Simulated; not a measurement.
The calculation used DFT PBE, scalar-relativistic, plane waves, PAW. Settings: cutoff 420 eV, Γ-centred meshes spaced at most about 0.3 Å⁻¹, and about 0.25 Å⁻¹ or finer for metals (2π included), Gaussian smearing. No spin polarisation in the final relaxations.

These are static total energies at zero pressure. All come from trial cells, and lower structures may exist.

Task: Which of these relaxed structures of NbWCN is the lowest in energy?
1.

Space group P3m1 (No. 156). a = 2.928 Å, b = 2.928 Å, c = 5.828 Å, α = 90.00°, β = 90.00°, γ = 120.00°
```json
{"atom": "Nb", "site": "1a", "symmetry": "3m.", "x": "0.0000", "y": "0.0000", "z": "0.6212"}
{"atom": "W", "site": "1a", "symmetry": "3m.", "x": "0.0000", "y": "0.0000", "z": "0.1262"}
{"atom": "C", "site": "1c", "symmetry": "3m.", "x": "0.6667", "y": "0.3333", "z": "0.3630"}
{"atom": "N", "site": "1b", "symmetry": "3m.", "x": "0.3333", "y": "0.6667", "z": "0.8789"}
```

2.

Space group P3m1 (No. 156). a = 3.147 Å, b = 3.147 Å, c = 6.043 Å, α = 90.00°, β = 90.00°, γ = 120.00°
```json
{"atom": "Nb", "site": "1a", "symmetry": "3m.", "x": "0.0000", "y": "0.0000", "z": "0.9799"}
{"atom": "W", "site": "1c", "symmetry": "3m.", "x": "0.6667", "y": "0.3333", "z": "0.4734"}
{"atom": "C", "site": "1c", "symmetry": "3m.", "x": "0.6667", "y": "0.3333", "z": "0.1495"}
{"atom": "N", "site": "1a", "symmetry": "3m.", "x": "0.0000", "y": "0.0000", "z": "0.6473"}
```

3.

Space group P4/nmm:1 (No. 129). a = 4.352 Å, b = 4.352 Å, c = 4.512 Å, α = 90.00°, β = 90.00°, γ = 90.00°
```csv
atom,site,symmetry,x,y,z
Nb,2c,4mm,0.5000,0.0000,0.0449
W,2b,-4m2,0.0000,0.0000,0.5000
C,2c,4mm,0.0000,0.5000,0.4595
N,2a,-4m2,0.0000,0.0000,0.0000
```

4.

Space group P4/mmm (No. 123). a = 3.132 Å, b = 3.132 Å, c = 4.368 Å, α = 90.00°, β = 90.00°, γ = 90.00°
```tsv
atom	site	symmetry	x	y	z
Nb	1b	4/mmm	0.0000	0.0000	0.5000
W	1c	4/mmm	0.5000	0.5000	0.0000
C	1d	4/mmm	0.5000	0.5000	0.5000
N	1a	4/mmm	0.0000	0.0000	0.0000
```

Result: 1. It has space group P3m1 (No. 156); the next, 3, with space group P4/nmm (No. 129), lies 73 meV/atom higher. Counting C or N atoms around Nb and W (for each partner element, those within 1.25 times its shortest distance or 1.15 times the sum of covalent radii, where it is the nearest in units of that sum or under 1.3), the lowest and the next both have Nb 6, W 6.

These runs have no spin–orbit coupling, which can matter for W. A magnetic state wasn't ruled out in cells without spin, among them P3m1 at 10.8 Å³/atom. Cells relaxed within their symmetry can be saddle points. Some candidate types were left out of the draw beforehand, so a known form may be missing.

Cost: 4 of the runs behind this (PBE cell relaxation; inputs of 4 to 8 atoms) took 97 s to 2.8 min of wall time each, on one thread of AMD EPYC 7R43 (Zen 3). Launch command: `dft run input.yaml --threads 1 --pin off --max-ram 2560MiB --backend cpu --events-out ev --progress --plain --runs-dir out`. The hosts were shared with other jobs. The program was a development build.
